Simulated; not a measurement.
# Relaxing LiH₂N

Computed with DFT PBE, scalar-relativistic, plane waves, PAW. Cutoff 420 eV, Γ-centred k mesh, Gaussian smearing, no spin polarisation in the final step.

LiH₂N was placed on the sites of a reported CrAgS2 cell (R3m, No. 160), with Li in place of Cr, N in place of Ag, H in place of S, at a guessed volume.

```xyz
4
Lattice="1.3272 0.7662 5.1813 -1.3272 0.7662 5.1813 0.0000 -1.5325 5.1813" Properties=species:S:1:pos:R:3 pbc="T T T"
Li    0.0000    0.0000    0.0000
H     0.0000    0.0000    4.2171
H     0.0000    0.0000   11.4108
N     0.0000    0.0000    2.4248
```

Cell and atoms relax at zero pressure; the relaxation can't lower the symmetry of the start. After a coarse first stage the cell is made exact in the group found at 0.06 Å.

Energies over the elements count from the elements' standard structures at the same level (H₂, N₂ as molecules), with no empirical corrections.

(1) Describe the relaxed structure.

(2) What are its volume, energy, density and gap?

## Answers

(1) It keeps R3m (No. 160), but not the shape of the type it started on. Conventional cell: a = 3.092 Å, c = 9.538 Å. Li has 1 H at 1.62 Å, 1 N at 1.81 Å and 3 H at 1.82 Å; H on Wyckoff site a (1 atom of the primitive cell) is coordinated by 1 N at 1.03 Å; H on Wyckoff site a (1 atom of the primitive cell) has 1 Li at 1.62 Å and 3 N at 1.80 Å; N is coordinated by 1 H at 1.03 Å.

```cif
data_structure
_symmetry_space_group_name_H-M 'R3m:H'
_symmetry_Int_Tables_number 160
_cell_length_a 3.0923
_cell_length_b 3.0923
_cell_length_c 9.5384
_cell_angle_alpha 90.000
_cell_angle_beta 90.000
_cell_angle_gamma 120.000
_cell_volume 78.99
loop_
_atom_site_label
_atom_site_type_symbol
_atom_site_symmetry_multiplicity
_atom_site_Wyckoff_symbol
_atom_site_fract_x
_atom_site_fract_y
_atom_site_fract_z
_atom_site_occupancy
Li1 Li 3 a 0.00000 0.00000 0.03914 1
H1 H 3 a 0.66667 0.33333 0.07427 1
H2 H 3 a 0.00000 0.00000 0.20928 1
N1 N 3 a 0.66667 0.33333 0.18257 1
```

(2) The volume per atom is 6.58 Å³, the density is 1.45 g/cm³ and the energy over the elements is 0.328 eV/atom. The gap on the 12×12×12 mesh is 0.49 eV.

The final run used a 12×12×12 mesh on its 4-atom cell and 0.02 eV smearing. Symmetry constrained the relaxation, so the result can be a saddle point. The steps took about 60 core-seconds in all.

Cost: 3 runs of about 0.97 core-minutes in all, on Arm Neoverse V1 (shared hosts).